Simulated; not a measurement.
Relaxed sheet of TaSeS (a trial structure of the 1T type):

```
Ta S Se
1.0
     3.40144    0.00000    0.00000
    -1.70072    2.94574    0.00000
     0.00000    0.00000   32.00000
Ta S Se
1 1 1
Cartesian
  0.0000 0.0000 16.0695
  0.0000 1.9638 17.5661
  1.7007 0.9819 14.3644
```

The calculation used an electronic-structure code, DFT PBE+D3(BJ), scalar-relativistic, plane waves, PAW. Settings: cutoff 420 eV, Γ-centred mesh 15×15×1 on the computed 3-atom cell, Gaussian smearing of 0.10 eV; no spin polarisation. No periodic images along c.

Atoms relax at each strain; stress is positive in compression. Unstrained: gap none (metal or semimetal), thickness 3.202 Å.

(1) How does it respond to biaxial strain of -4, -2, +2, +4, +7 %?

Spin-orbit coupling is left out, which matters for the bands of heavy elements. Spin polarisation was left out, and a magnetic state may lie lower.

## Answers

(1)
| strain (%) | ΔE (meV/cell) | σxx (N/m) | σyy (N/m) | gap | thickness (Å) |
| --- | --- | --- | --- | --- | --- |
| -4 | 120.6 | 5.08 | 5.08 | none (metal or semimetal) | 3.324 |
| -2 | 30.1 | 2.41 | 2.41 | none (metal or semimetal) | 3.261 |
| +2 | 28.5 | -2.12 | -2.12 | none (metal or semimetal) | 3.144 |
| +4 | 107.0 | -3.83 | -3.83 | none (metal or semimetal) | 3.084 |
| +7 | 300.6 | -5.79 | -5.79 | none (metal or semimetal) | 2.991 |

Wall-clock times with 3 atoms in the input, where recorded: PBE+D3(BJ) relaxation (5 runs), 1.7 to 1.9 min each; PBE+D3(BJ) cell relaxation, 1.9 min. They ran on one thread (processor not recorded). The times give a sense of scale, and aren't a controlled comparison. The program was a development build.
